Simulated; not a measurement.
# TlSbTe2: the cell at several levels of theory

The task here is to estimate one member of a computed series from the others.

Code: an electronic-structure code. PAW datasets, plane waves, zero pressure. Values at 0 K without nuclear motion; spin polarisation is off, and the phase may be a hypothetical one.

## The system as given

This is the cell as the run starts from it, not yet at rest; its lengths are not the crystal's.

The symmetry is R-3m (No. 166, trigonal); a = 4.201 Å, c = 20.580 Å in the conventional setting, 26.21 Å³ an atom. Tl has 6 Te at 2.97 Å; Sb has 6 Te at 2.97 Å; Te has 3 Tl at 2.97 Å and 3 Sb at 2.97 Å.

Coordinates:

```cif
data_structure
_symmetry_space_group_name_H-M 'R-3m:H'
_symmetry_Int_Tables_number 166
_cell_length_a 4.2009
_cell_length_b 4.2009
_cell_length_c 20.5801
_cell_angle_alpha 90.000
_cell_angle_beta 90.000
_cell_angle_gamma 120.000
_cell_volume 314.53
loop_
_atom_site_label
_atom_site_type_symbol
_atom_site_symmetry_multiplicity
_atom_site_Wyckoff_symbol
_atom_site_fract_x
_atom_site_fract_y
_atom_site_fract_z
_atom_site_occupancy
Tl1 Tl 3 a 0.00000 0.00000 0.00000 1
Sb1 Sb 3 b 0.33333 0.66667 0.16667 1
Te1 Te 6 c 0.00000 0.00000 0.25000 1
```

Set-up of the first run:

Input file input.yaml:

```yaml
crystal:
  lattice:
    - [2.1004469049, 1.212693586, 6.8600308652]
    - [-2.1004469049, 1.212693586, 6.8600308652]
    - [0.0, -2.425387172, 6.8600308652]
  atoms:
    - { symbol: Tl, position: [1.0, 0.0, 0.0] }
    - { symbol: Sb, position: [0.5, 0.5, 0.5] }
    - { symbol: Te, position: [0.25, 0.25, 0.25] }
    - { symbol: Te, position: [0.75, 0.75, 0.75] }
kpoints:
  mp_grid: { grid: [6, 6, 6] }
hamiltonian:
  xc: pbe
scf:
  occupations: { method: fermi_dirac, width: 0.02 }
relax:
  f_tol: 0.005
  cell: {}
```

The run is started by

```
$ dft run input.yaml --threads 2 --pin off --max-ram 2211MiB --backend cpu --events-out ev --progress --plain --runs-dir out
```

Steps of the session up to this table: Relaxing with PBE; Relaxing with r2SCAN; Relaxation with PBEsol; Relaxation with LDA; HSE06: cell and atoms.

One table of the session follows, with a row left open; its other results are not shown here.

It belongs to the step «The cells side by side». 

| level | a (Å) | c (Å) | volume (Å³/atom) |
| --- | --- | --- | --- |
| PBE | 4.503 | 23.766 | 34.775 |
| r2SCAN | 4.469 | 23.710 | 34.176 |
| PBEsol | ? | ? | ? |
| LDA | 4.388 | 22.517 | 31.286 |
| HSE06 | 4.443 | 23.709 | 33.770 |

Estimate the missing values for PBEsol.

As computed: a (Å): 4.420; c (Å): 22.940; volume (Å³/atom): 32.341. In the column «a (Å)» it lies between LDA (4.388) and HSE06 (4.443).

The first relaxation changed the volume by +32.7 % from the start. The volume runs from LDA (least) to PBE (most), a spread of 11.2 %, or 3.6 % in length if all axes shared it alike. The meshes differ: PBE 6×6×6, r2SCAN 6×6×6, PBEsol 6×6×6, LDA 6×6×6, HSE06 4×4×4.

Wall-clock times with 4 atoms in the input: LDA relaxation, 39 s; PBEsol relaxation, 47 s; PBE relaxation, 63 s; r2SCAN relaxation, 77 s; HSE06 relaxation, 8.7 min. They ran on 2 threads of Intel Xeon at 2.7 GHz. Each time covers all that its run computed. The hosts were shared, so the times are rough. The program was a development build.
